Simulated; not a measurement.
Calculated with an electronic-structure code: MnN, settings compared

Input:

```yaml
crystal:
  lattice:
    - [4.2870418, 2.1435209, 2.1435209]
    - [2.1435209, 4.2870418, 2.1435209]
    - [2.1435209, 2.1435209, 4.2870418]
  atoms:
    - { symbol: Mn, position: [0.0, 0.0, 0.0], spin: 3.5 }
    - { symbol: Mn, position: [0.5, 0.5, 0.5], spin: 3.5 }
    - { symbol: "N", position: [0.25, 0.25, 0.25] }
    - { symbol: "N", position: [0.75, 0.75, 0.75] }
kpoints:
  mp_grid: { grid: [7, 7, 7], shift: [0, 0, 0] }
magnetization:
  spin_polarized: true
scf:
  occupations: { method: fermi_dirac, width: 0.0444 }
hamiltonian:
  pseudopotentials: { kind: paw }
  xc: r2scan
basis:
  ecutwfc: 500
output:
  forces: true
  stress: true
  eigenvalues: true
  write_density: true
  write_potential: true
  elf: true
  volumetric_format: npy
```

The command:

```bash
dft run input.yaml --threads 1 --pin off --max-ram 2560MiB --backend cpu --events-out ev --progress --plain --runs-dir out
```

Origin of the cell: a known structure type with other elements, at an estimated volume, so it need not be a known compound.

Output of this run (shortened):

```
basis.fft_grid_basis auto: the FFT boxes are laid along the combinations [[1, -1, 0], [0, 1, 0], [0, -1, 1]] of the cell's own vectors, 3.031, 5.251 and 3.031 Å long. The dense box has 24×40×24 points. […]
Pseudopotentials: kind: paw
Pseudopotential: Mn, paw, valence charge 15, recommended cutoff 500 eV (meta_gga), Mn.paw
Pseudopotential: N, paw, valence charge 5, recommended cutoff 500 eV (meta_gga), N.paw
Functional definition: r2SCAN
  exchange = r2scan_x(k0 = k0, k1 = k1, a1 = a1)
  correlation = r2scan_c
Crystal: 4 atoms, lattice volume = 39.395 Å³
Basis set: ecut = 500 eV, 1033 PW (Γ), FFT grids on a1−a2, a2, −a2+a3, exchange–correlation on 96×160×96 points (64 copies of the dense FFT grid, shifted against one another)
Bands: 29, of which v1, the nominal top of the filled ones, is band 20 counted from 1 (19 counted from 0)
Symmetry: 24 space group operations
[… 11 lines left out …]
Starting moments: Σ|m| = 7 μB on 2 of 4 sites
Functional: x = r2scan, c = r2scan; τ floored in thin density (d = 2e-4 eV/Å³)
SCF iter   1: F=—  HF=-8578.409169 eV  Δρ=7.04e-2  dr2=6.09e-1  dr2_τ=5.40e-2  dr2_m=1.05e0  M=7.433 μB ∫|m|=7.489 μB
SCF iter   2: F=—  HF=-8578.609002 eV  Δρ=2.10e-2  dr2=3.93e-1  dr2_τ=8.94e-3  dr2_m=4.27e-3  M=7.465 μB ∫|m|=7.530 μB  defer=6  κ⁻¹=1.0e0(r=1)
SCF iter   3: F=—  HF=-8579.059846 eV  Δρ=1.68e-2  dr2=2.36e-1  dr2_τ=4.83e-3  dr2_m=2.25e-3  M=7.521 μB ∫|m|=7.592 μB  defer=67  κ⁻¹=3.6e-2(r=2)
SCF iter   4: F=—  HF=-8579.605087 eV  Δρ=1.21e-2  dr2=7.35e-2  dr2_τ=9.38e-4  dr2_m=1.11e-2  M=7.745 μB ∫|m|=7.828 μB  defer=74
SCF iter   5: F=—  HF=-8579.615992 eV  Δρ=6.19e-3  dr2=4.21e-2  dr2_τ=4.75e-4  dr2_m=1.70e-4  M=7.754 μB ∫|m|=7.845 μB  defer=86  κ⁻¹=1.0e0(r=1)
[… 6 lines left out …]
SCF iter  12: F=—  HF=-8579.655632 eV  Δρ=3.29e-5  dr2=5.47e-7  dr2_τ=1.82e-8  dr2_m=3.86e-8  M=7.758 μB ∫|m|=7.859 μB  defer=87  κ⁻¹=2.2e-6(r=8)
SCF iter  13: F=—  HF=-8579.655633 eV  Δρ=1.46e-5  dr2=9.26e-8  dr2_τ=2.88e-9  dr2_m=7.92e-9  M=7.758 μB ∫|m|=7.859 μB  defer=87  κ⁻¹=1.2e-6(r=8)
SCF iter  14: F=—  HF=-8579.655633 eV  Δρ=6.62e-6  dr2=2.42e-8  dr2_τ=6.02e-10  dr2_m=6.63e-10  M=7.758 μB ∫|m|=7.859 μB  defer=87  κ⁻¹=7.3e-7(r=8)
SCF iter  15: F=—  HF=-8579.655633 eV  Δρ=2.03e-6  dr2=1.47e-9  dr2_τ=8.25e-11  dr2_m=1.01e-10  M=7.758 μB ∫|m|=7.859 μB  defer=87  κ⁻¹=1.1e-6(r=8)
SCF iter  16: F=-8579.655633 eV  HF=-8579.655633 eV  Δρ=1.24e-6  dr2=4.09e-10  dr2_τ=2.81e-11  dr2_m=2.33e-10  M=7.758 μB ∫|m|=7.859 μB
SCF 1 converged in 16 iterations: F = -8579.655633 eV  dr2 = 4.09e-10
the search or the solves at the SCF's close seem to have found levels that the self-consistency loop had missed (the run counts 1). By its estimate they hold under 1e-12 electrons; where the […]
this state was not tested for a lower state beside it, because the mixer in use, unlike msr1, does not test its closes by its own steps (another_mixer; see scf.mixing.algorithm and scf.lower_state_search)
SCF converged after 16 iterations
Magnetization: 7.7580 μB (23.8790 up, 16.1210 down)
Absolute magnetization: 7.8571 μB (∫|ρ↑−ρ↓|, with the PAW one-centre terms)
Spin contamination: 0.1835 ħ² per cell (⟨S²⟩ above its minimum at these occupations)
Per-site moments (μB) at R_I (Å): [(3.528367, 0.884202), (3.528367, 0.884202), (-0.012261, 0.884202), (-0.012261, 0.884202)]
Free energy (F): -8579.655633 eV
Harris-Foulkes:  -8579.655633 eV  (|F-HF|=8.81e-9)
Internal energy: -8579.645540 eV  (E = F + TS)
E sigma→0 (E₀):  -8579.650587 eV
Entropy (-TS):   -0.010093 eV (-2.523 meV/atom)
Fermi energy:    14.948546 eV
--- Per-component energies (eV) ---
  E_band       = -480.342157
  E_kinetic    = 856.848202
  E_local      = -4016.372216  (includes V_loc(G=0)·N_el)
  E_nonlocal   = 587.368187
  E_hartree    = 1610.472674
  E_xc         = -335.754602
  E_vxc        = -486.716225  (∫ρ·V_xc dr)
  E_paw        = -2882.544037  (= ΣΔE_a)
  E_vpaw       = -673.418875  (= ΣTr[D̂ρ^β])
  E_aug_tail   = 0.000027  (compensation charges beyond the density's cutoff)
  E_vtau       = 31.003561  (kinetic-family band-sum trace: ∫τ·v_τ [+ j·A + Jᵃ·Aᵃ] dr)
  E_ewald      = -4399.038561
[… 4 lines left out …]
--- Forces (eV/Å), atoms counted from 1 ---
  atom   1  Mn    -0.000000     0.000000     0.000000
  atom   2  Mn    -0.000000     0.000000    -0.000000
  atom   3  N     -0.000000    -0.000000     0.000000
  atom   4  N     -0.000000    -0.000000     0.000000
  max |Σ_I F_I| component: 0.0 eV/Å
--- Stress (GPa, compression-positive) ---
       -9.438174       0.115103       0.115103
        0.115103      -9.438174       0.115103
        0.115103       0.115103      -9.438174
  P = ⅓ Tr σ = -9.4382 GPa (-94.382 kbar)
```

The same input was run again with these changes:

1. `kpoints.mp_grid.grid` [7, 7, 7] → [10, 10, 10]
2. `magnetization` { spin_polarized: true } → { spin_polarized: true } (starts: ferro); `scf.occupations.method` fermi_dirac → methfessel_paxton; `scf.occupations.width` 0.0444 → 0.15; typed moments: Mn1 3.5, Mn2 3.5, N3 2, N4 2
3. `hamiltonian.xc` r2scan → pbesol; `scf.mixing.preconditioner` default → kerker

| run | end | SCF iterations | P (GPa) | max force component (eV/Å) | moment (μB) | ΔE(σ→0) (meV/atom) |
| --- | --- | --- | --- | --- | --- | --- |
| base | converged | 16 | -9.44 | 0.000 | 7.76 | 0 |
| 1 | converged | 16 | -9.98 | 0.000 | 7.69 | -1.87 |
| 2 | converged | 18 | -9.26 | 0.000 | 7.77 | 0.03 |
| 3 | converged | 11 | -25.89 | 0.000 | 6.77 | – |

Energies are compared only where functional, datasets, charge and starting cell are the same.

Caveats of the base run: one start, so the magnetic state may not be the lowest; the k mesh is coarse if the cell is a metal.

The base run ran for 30 s of wall time on 1 CPU thread(s) of a shared host, from the program's own first density.
